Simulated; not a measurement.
input.yaml

```yaml
crystal:
  lattice:
    - [3.1987335297, 0.0, 0.0]
    - [-1.5993667648, 2.7701844966, 0.0]
    - [0.0, 0.0, 5.0505021987]
  atoms:
    - { symbol: Hf, position: [0.3333333333, 0.6666666667, 0.25] }
    - { symbol: Hf, position: [0.6666666667, 0.3333333333, 0.75] }
hamiltonian:
  xc: r2scan
  pseudopotentials:
    kind: paw
    paw:
      Hf: "pseudopotentials/Hf.paw"
basis:
  ecutwfc: 500
  fft_grid_basis: typed
kpoints:
  mp_grid: { grid: [11, 11, 6], shift: [0, 0, 0] }
magnetization:
  spin_polarized: false
scf:
  occupations: { method: methfessel_paxton, width: 0.6 }
  lower_state_search: "off"
output:
  stress: true
```

and its output:

```
band count auto-derived: 33 (N_el = 52.0; filled up to band 26; 32 by the electrons, moments and atoms)
Engine: dft, aarch64-unknown-linux-gnu
Pseudopotentials: kind: paw
Pseudopotential: Hf, paw, valence charge 26, recommended cutoff 500 eV (meta_gga) 
Functional definition: r2SCAN
  parameter k0 = 0.174
  parameter k1 = 0.065
  parameter a1 = 4.9479
  exchange = r2scan_x(k0 = k0, k1 = k1, a1 = a1)
  correlation = r2scan_c
Crystal: 2 atoms, lattice volume = 44.753 Å³
Basis set: ecut = 500 eV, 1117 PW (Γ), exchange–correlation on 96×96×160 points (64 copies of the dense FFT grid, shifted against one another)
Bands: 33, of which v1, the nominal top of the filled ones, is band 26 counted from 1 (25 counted from 0)
Symmetry: 24 space group operations
Space group: P63/mmc (ITA 194), of the structure as read, at distance tolerance 3.6e-5 Å
k-points: 64 of 726
Non-local potential: Hf, projectors of the file, l = 0: 3, l = 1: 2, l = 2: 2, l = 3: 3
PAW form: soft (Blöchl's): semilocal exchange-correlation on the pseudo side does not see the compensation charge
PAW frozen core: Hf, regenerated for the run's functional (the file was generated under x = pbe(κ = 0.804, μ = 0.2195149727645171), c = pbe(β = 0.06672455060314922))
PAW one-centre angular grid: Hf, 974 points (default); XC on 160 Gauss nodes
Initial density: superposition of atomic densities (neutral atoms: chi_scale 0, normalization atom), corrected by the library's trained network
Initial wavefunctions: pseudopotential atomic-orbital guess
Functional: x = r2scan, c = r2scan; τ floored in thin density (d = 2e-4 eV/Å³)
SCF iter   1: F=—  HF=-31466.084023 eV  |F-HF|=—  |Δ(HF+E_count)|=         —  Δρ=8.96e-3  dr2=1.91e-2  dr2_τ=3.49e-2  ethr=1.77e-3  ⟨swp⟩=3.6  Hψ=6221  notcnv=0
SCF iter   2: F=—  HF=-31466.099623 eV  |F-HF|=—  |Δ(HF+E_count)|=   1.56e-2  S|Δr|=    0.00e0  Δρ=4.27e-3  dr2=5.26e-3  dr2_τ=1.69e-3  ethr=3.66e-5  ⟨swp⟩=2.7  Hψ=5136  notcnv=0
SCF iter   3: F=—  HF=-31466.099871 eV  |F-HF|=—  |Δ(HF+E_count)|=   2.48e-4  S|Δr|=    0.00e0  Δρ=3.42e-3  dr2=3.33e-3  dr2_τ=2.93e-4  ethr=1.01e-5  ⟨swp⟩=2.0  Hψ=3034  notcnv=0
SCF iter   4: F=—  HF=-31466.101566 eV  |F-HF|=—  |Δ(HF+E_count)|=   1.70e-3  S|Δr|=    0.00e0  Δρ=3.62e-4  dr2=4.63e-5  dr2_τ=1.25e-5  ethr=6.41e-6  ⟨swp⟩=2.0  Hψ=3655  notcnv=0
SCF iter   5: F=—  HF=-31466.101559 eV  |F-HF|=—  |Δ(HF+E_count)|=   7.03e-6  S|Δr|=    0.00e0  Δρ=1.24e-4  dr2=7.89e-6  dr2_τ=6.21e-7  ethr=8.91e-8  ⟨swp⟩=2.0  Hψ=3521  notcnv=0
SCF iter   6: F=—  HF=-31466.101559 eV  |F-HF|=—  |Δ(HF+E_count)|=   1.56e-7  S|Δr|=    0.00e0  Δρ=2.81e-5  dr2=3.18e-7  dr2_τ=6.74e-8  ethr=1.52e-8  ⟨swp⟩=2.0  Hψ=3897  notcnv=0
SCF iter   7: F=-31466.101559 eV  HF=-31466.101559 eV  |F-HF|=1.01e-8  |Δ(HF+E_count)|=   8.99e-8  S|Δr|=    0.00e0  Δρ=8.48e-6  dr2=3.46e-8  dr2_τ=7.99e-10  ethr=1.92e-10  ⟨swp⟩=4.0  Hψ=7475  notcnv=0
SCF 1 converged in 7 iterations: F = -31466.101559 eV  dr2 = 3.46e-8
SCF converged after 7 iterations
Stability not checked: this state was not tested for a lower state beside it, because cold or Methfessel-Paxton smearing, or corrected tetrahedra, fill the levels in a way that the test cannot read (fill_not_monotonic; see scf.lower_state_search)
Free energy (F): -31466.101559 eV
Harris-Foulkes:  -31466.101559 eV  (|F-HF|=1.01e-8)
Internal energy: -31466.167484 eV  (E = F + TS)
E sigma→0 (E₀):  -31466.118040 eV
Entropy (-TS):   0.065924 eV (32.962 meV/atom)
Fermi energy:    19.809935 eV
--- Per-component energies (eV) ---
  E_band       = 40.022652
  E_kinetic    = 848.621742
  E_local      = -10148.849079  (includes V_loc(G=0)·N_el)
  E_nonlocal   = -2497.486661
  E_hartree    = 4777.105251
  E_xc         = -566.686889
  E_vxc        = -586.492311  (∫ρ·V_xc dr)
  E_paw        = -13904.411075  (= ΣΔE_a)
  E_vpaw       = 2841.115917  (= ΣTr[D̂ρ^β])
  E_aug_tail   = -0.000002  (compensation charges beyond the density's cutoff)
  E_vtau       = 28.912566  (kinetic-family band-sum trace: ∫τ·v_τ [+ j·A + Jᵃ·Aᵃ] dr)
  E_ewald      = -9975.103814
  E_core_change = 0.643044  (= ΣΔE_core)
  E_smearing   = 0.065924  (= −TS)
  E_closure    = 0.000000  (closes the sum)
  Σ components = -31466.101559   (vs F -31466.101559, Δ=0.00e0)
--- Stress (GPa, compression-positive) ---
       -0.184920      -0.000000       0.000000
       -0.000000      -0.184920      -0.000000
        0.000000      -0.000000      -0.525400
  P = ⅓ Tr σ = -0.2984 GPa (-2.984 kbar)
```

Launched by

```sh
dft run input.yaml --threads 2 --pin off --max-ram 5120MiB --backend cpu --events-out ev --progress --plain --runs-dir out
```

On 2 threads of Arm Neoverse V1 (shared host) this took about 5.6 s of wall time and 11 s of CPU time, with 0.45 GiB at the peak.
